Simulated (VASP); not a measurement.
# La: equation of state

La, Im-3m (no. 229), 1 atom in the cell. SCAN; PAW potentials La (PBE set).

What the run is for: equation of state; Volumes (times the given one): 0.91, 0.94, 0.97, 1, 1.03, 1.06, 1.09.

## Input

INCAR:
```
SYSTEM = La
  METAGGA = SCAN
  ISMEAR = 1
  SIGMA = 0.05
  LWAVE = .False.
  LCHARG = .False.
  ISIF = 2
  NSW = 0
  PREC = Accurate
  LASPH = .True.
  LREAL = .False.
  ALGO = Normal
  EDIFF = 1E-7
  NELM = 200
  GGA_COMPAT = .False.
  ENCUT = 580
  LMAXMIX = 6
  LMIXTAU = .True.
  KPAR = 2
```

KPOINTS:
```
Automatic mesh
0
Gamma
  17 17 17
  0 0 0
```

POSCAR.step1:
```
La
1.0
   -2.0581029771      2.0581029771      2.0581029771
    2.0581029771     -2.0581029771      2.0581029771
    2.0581029771      2.0581029771     -2.0581029771
La
1
Direct
    0.0000000000      0.0000000000      0.0000000000
```

POSCAR.step2:
```
La
1.0
   -2.0804754144      2.0804754144      2.0804754144
    2.0804754144     -2.0804754144      2.0804754144
    2.0804754144      2.0804754144     -2.0804754144
La
1
Direct
    0.0000000000      0.0000000000      0.0000000000
```

POSCAR.step3:
```
La
1.0
   -2.1023767651      2.1023767651      2.1023767651
    2.1023767651     -2.1023767651      2.1023767651
    2.1023767651      2.1023767651     -2.1023767651
La
1
Direct
    0.0000000000      0.0000000000      0.0000000000
```

POSCAR.step4:
```
La
1.0
   -2.1238310710      2.1238310710      2.1238310710
    2.1238310710     -2.1238310710      2.1238310710
    2.1238310710      2.1238310710     -2.1238310710
La
1
Direct
    0.0000000000      0.0000000000      0.0000000000
```

POSCAR.step5:
```
La
1.0
   -2.1448604690      2.1448604690      2.1448604690
    2.1448604690     -2.1448604690      2.1448604690
    2.1448604690      2.1448604690     -2.1448604690
La
1
Direct
    0.0000000000      0.0000000000      0.0000000000
```

POSCAR.step6:
```
La
1.0
   -2.1654853927      2.1654853927      2.1654853927
    2.1654853927     -2.1654853927      2.1654853927
    2.1654853927      2.1654853927     -2.1654853927
La
1
Direct
    0.0000000000      0.0000000000      0.0000000000
```

POSCAR.step7:
```
La
1.0
   -2.1857247470      2.1857247470      2.1857247470
    2.1857247470     -2.1857247470      2.1857247470
    2.1857247470      2.1857247470     -2.1857247470
La
1
Direct
    0.0000000000      0.0000000000      0.0000000000
```

Commands (each step's output is kept before the next begins):
```
cat potpaw_PBE.64/La/POTCAR > POTCAR
cp POSCAR.step1 POSCAR
mpirun -np 2 vasp_std > vasp.out
cp POSCAR.step2 POSCAR
mpirun -np 2 vasp_std > vasp.out
cp POSCAR.step3 POSCAR
mpirun -np 2 vasp_std > vasp.out
cp POSCAR.step4 POSCAR
mpirun -np 2 vasp_std > vasp.out
cp POSCAR.step5 POSCAR
mpirun -np 2 vasp_std > vasp.out
cp POSCAR.step6 POSCAR
mpirun -np 2 vasp_std > vasp.out
cp POSCAR.step7 POSCAR
mpirun -np 2 vasp_std > vasp.out
```

## Result

- Equilibrium volume (A^3/atom): 38.039
- Bulk modulus (GPa): 28.2
- Pressure derivative of the modulus: 2.7
- Volume at zero printed pressure (A^3/atom): 37.915

Energy over volume:

| Volume (A^3/atom) | Energy (eV/atom) | Pressure (GPa) |
|---|---|---|
| 34.8708 | -42.99538 | 2.64 |
| 36.0203 | -43.01108 | 1.57 |
| 37.1699 | -43.01936 | 0.53 |
| 38.3195 | -43.02102 | -0.27 |
| 39.4691 | -43.01666 | -1.06 |
| 40.6187 | -43.00692 | -1.76 |
| 41.7683 | -42.99252 | -2.36 |

The printed pressure crosses zero at 37.915 A^3/atom, -0.3 % from the minimum of the energy, by the basis-set error of the stress or by the fit.

VASP 6.6.1 took 1951 s on 2 cores (Intel Xeon Platinum 8488C (Sapphire Rapids)), a shared host.
